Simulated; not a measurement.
All numbers below come from DFT PBE, scalar-relativistic, plane waves, PAW. Cutoff 420 eV, Γ-centred meshes of about 0.25 Å⁻¹ or finer for metals and 0.3 Å⁻¹ for insulators (2π included), Gaussian smearing. No spin polarisation.

Relaxed forms of BaSr2S3:

Cell 1.

```cif
data_structure
_symmetry_space_group_name_H-M 'P-3m1'
_symmetry_Int_Tables_number 164
_cell_length_a 4.3683
_cell_length_b 4.3683
_cell_length_c 10.7217
_cell_angle_alpha 90.000
_cell_angle_beta 90.000
_cell_angle_gamma 120.000
_cell_volume 177.18
loop_
_atom_site_label
_atom_site_type_symbol
_atom_site_symmetry_multiplicity
_atom_site_Wyckoff_symbol
_atom_site_fract_x
_atom_site_fract_y
_atom_site_fract_z
_atom_site_occupancy
Ba1 Ba 1 a 0.00000 0.00000 0.00000 1
Sr1 Sr 2 d 0.66667 0.33333 0.66062 1
S1 S 2 d 0.66667 0.33333 0.17881 1
S2 S 1 b 0.00000 0.00000 0.50000 1
```

Cell 2.

```cif
data_structure
_symmetry_space_group_name_H-M 'R3m:H'
_symmetry_Int_Tables_number 160
_cell_length_a 5.1448
_cell_length_b 5.1448
_cell_length_c 28.4453
_cell_angle_alpha 90.000
_cell_angle_beta 90.000
_cell_angle_gamma 120.000
_cell_volume 652.05
loop_
_atom_site_label
_atom_site_type_symbol
_atom_site_symmetry_multiplicity
_atom_site_Wyckoff_symbol
_atom_site_fract_x
_atom_site_fract_y
_atom_site_fract_z
_atom_site_occupancy
Ba1 Ba 3 a 0.66667 0.33333 0.31408 1
Sr1 Sr 3 a 0.66667 0.33333 0.09208 1
Sr2 Sr 3 a 0.00000 0.00000 0.19539 1
S1 S 3 a 0.66667 0.33333 0.20019 1
S2 S 3 a 0.00000 0.00000 0.09484 1
S3 S 3 a 0.33333 0.66667 0.32159 1
```

Question: How do gap and energy differ between these forms?

Answer: Gaps on the mesh: 2.64 eV for cell 2, 2.34 eV for cell 1. Lowest in energy is cell 1; cell 2 lies 193 meV/atom higher. The widest gap doesn't belong to the lowest form. Counting S atoms around Ba and Sr (those within 1.25 times the shortest such distance or 1.15 times the sum of covalent radii; a slash parts the counts of unlike sites): cell 1 (P-3m1, 29.5 Å³/atom) has Ba 6, Sr 6; cell 2 (R3m, 36.2 Å³/atom) has Ba 5, Sr 4/5.

Gaps are read on each cell's k mesh and can be smaller between its points; Kohn–Sham gaps at this level usually fall short of measured ones. With atoms moved at random, cell 1 came back. Cell 2 had no clear such test and can be a saddle point. Some types were kept out of the candidates beforehand, so the set may lack a known form.

Wall time of the runs, where recorded: PBE cell relaxation (2 runs, 6 atoms), 20 to 65 s each on one thread; PBE phonon run, 4.1 min on 3 threads. They ran on Arm Neoverse V1. Launch command of the longest: `dft run input.yaml --threads 3 --pin off --max-ram 7680MiB --backend cpu --events-out ev --progress --plain --runs-dir out`. This isn't a like-for-like benchmark. The hosts were shared, so the times are rough. The program was a development build.
